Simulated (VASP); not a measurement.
# SiC: zero-field splitting by spin-spin coupling

SiC, defect, 62 atoms in the cell. PBE, spin-spin zero-field splitting; PAW potentials Si, C (PBE set).

Spin moment (muB): 2.

## Input

INCAR.step1:
```
SYSTEM = SiC
PREC     = Accurate       ! precision mode
ENCUT    = 450            ! plane-wave cutoff, eV
EDIFF    = 1E-6           ! SCF threshold, eV
NELM     = 200            ! most SCF steps
ALGO     = Normal         ! electronic algorithm
ISMEAR   = 0              ! smearing method
SIGMA    = 0.01           ! smearing width, eV
LREAL    = Auto         
LASPH    = .True.         ! aspherical terms in the spheres
LMAXMIX  = 4              ! l up to which the mixer works
LORBIT   = 11             ! projections on sites
LWAVE    = .True.         ! write WAVECAR
LCHARG   = .False.        ! write CHGCAR
GGA      = PE             ! functional
ISYM     = 0            
ISPIN    = 2              ! spin polarisation
MAGMOM   = 0.0323 0.0323 0.0323 0.0323 0.0323 0.0323 0.0323 0.0323 0.0323 0.0323 0.0323 0.0323 0.0323 0.0323 0.0323 0.0323 0.0323 0.0323 0.0323 0.0323 0.0323 0.0323 0.0323 0.0323 0.0323 0.0323 0.0323 0.0323 0.0323 0.0323 0.0323 0.0323 0.0323 0.0323 0.0323 0.0323 0.0323 0.0323 0.0323 0.0323 0.0323 0.0323 0.0323 0.0323 0.0323 0.0323 0.0323 0.0323 0.0323 0.0323 0.0323 0.0323 0.0323 0.0323 0.0323 0.0323 0.0323 0.0323 0.0323 0.0323 0.0323 0.0323 ! initial moments
NBANDS   = 148            ! bands
IBRION   = 2              ! ionic algorithm
NSW      = 80             ! ionic steps
EDIFFG   = -0.01          ! ionic threshold
NUPDOWN  = 2              ! fixed moment
```

INCAR.step2, as INCAR.step1 but for:
```
- LREAL = Auto
- LASPH = .True.
- LWAVE = .True.
- LCHARG = .False.
- ISYM = 0
- IBRION = 2
- NSW = 80
- EDIFFG = -0.01
+ LREAL = .FALSE.
+ LASPH = .TRUE.
+ LWAVE = .FALSE.
+ LCHARG = .FALSE.
+ ISYM = 3
+ LDMATRIX = .TRUE.
+ PRECFOCK = Fast
```

KPOINTS:
```
k-points
0
Gamma
  1 1 1
```

POSCAR.step1:
```
SiC
1.0
    8.7600000000      0.0000000000      0.0000000000
    0.0000000000      8.7600000000      0.0000000000
    0.0000000000      0.0000000000      8.7600000000
Si C
31 31
Direct
    0.0000014000      0.2503410300      0.2496870600
    0.2489833400     -0.0005190300      0.2488679800
    0.2500686600      0.2515299300     -0.0005618800
   -0.0007083000      0.0005591800      0.5004074100
    0.0001203400      0.2489378200      0.7499666100
    0.2507937300     -0.0015344900      0.7494776100
    0.2478296500      0.2485279200      0.4978975600
   -0.0002683700      0.4985531400      0.0003096600
    0.0001789400      0.7497866100      0.2471269900
    0.2493850500      0.4999446300      0.2501293500
    0.2482532700      0.7494546200     -0.0011170300
   -0.0009233300      0.5012110700      0.4990781600
   -0.0000371300      0.7510095800      0.7493337900
    0.2498724900      0.5001261000      0.7500728100
    0.2486015300      0.7500869200      0.5015511700
    0.4982338500      0.0009810300      0.0001362500
    0.4992677300      0.2522835800      0.2508701600
    0.7486309500      0.0000850600      0.2506583200
    0.7497845000      0.2507795800     -0.0000759300
    0.5007617000      0.0016421500      0.4992287000
    0.5002318900      0.2494711100      0.7501452800
    0.7486447600     -0.0006613000      0.7497760300
    0.7510259900      0.2513073300      0.4984891200
    0.4990928700      0.5007384700     -0.0022744500
    0.4994712700      0.7498889400      0.2514349500
    0.7507869900      0.4996264700      0.2495792500
    0.7497143900      0.7517391900     -0.0004886100
    0.4996533300      0.5004025000      0.4998621300
    0.4997747900      0.7487282300      0.7499868500
    0.7494936300      0.5013312000      0.7507455300
    0.7499724400      0.7507629900      0.4996120200
    0.1262010600      0.1249938400      0.1256659600
    0.1235263800      0.3753957500      0.3730728300
    0.3726765700      0.1246524200      0.3739726900
    0.3751872700      0.3775625100      0.1240505400
    0.1242877400      0.1252344800      0.6255628000
    0.1247986200      0.3747649200      0.8758019000
    0.3755935000      0.1238200000      0.8749096100
    0.3750402800      0.3737962500      0.6252966200
    0.1240206000      0.6261096700      0.1252200300
    0.1251019500      0.8743253100      0.3748646000
    0.3727194700      0.6237084400      0.3754142000
    0.3725701300      0.8759664500      0.1230067400
    0.1258638600      0.6240348200      0.6258892600
    0.3751494900      0.6232456200      0.8764259700
    0.3766457800      0.8749248800      0.6246873100
    0.6248175000      0.1238868100      0.1262540900
    0.6243802600      0.3749415600      0.3740944100
    0.8742853000      0.1235414100      0.3764350100
    0.8748241000      0.3761026500      0.1250152100
    0.6242073000      0.1246270700      0.6243604700
    0.6250090900      0.3745716100      0.8746576200
    0.8734262800      0.1240789400      0.8768881900
    0.8742337500      0.3737967000      0.6253850800
    0.6266064800      0.6233401500      0.1247619600
    0.6242784800      0.8729897000      0.3758389600
    0.8749732400      0.6250815500      0.3741412000
    0.8755191600      0.8743843600      0.1248368700
    0.6237348600      0.6236117500      0.6265245800
    0.6244211100      0.8753329700      0.8749614300
    0.8744964100      0.6244201400      0.8757192700
    0.8746554000      0.8748271200      0.6250253700
```

Commands (each step's output is kept before the next begins):
```
cat potpaw_PBE.64/Si/POTCAR potpaw_PBE.64/C/POTCAR > POTCAR
cp INCAR.step1 INCAR
cp POSCAR.step1 POSCAR
mpirun -np 8 vasp_gam > vasp.out
cp CONTCAR POSCAR
rm WAVECAR CHG
cp INCAR.step2 INCAR
mpirun -np 8 vasp_gam > vasp.out
```

## Result

- D (MHz): 1633
- D (cm^-1): 0.054
- E (MHz): 0

Limits: The spin-orbit part of D isn't included; other total spins weren't compared; the defect repeats every 8.8 Å, so neighbours still act on it.

VASP 6.6.1 took 862 s on 8 cores (Intel Xeon Platinum 8259CL @ 2.50GHz (Skylake/Cascade Lake)), a shared host.
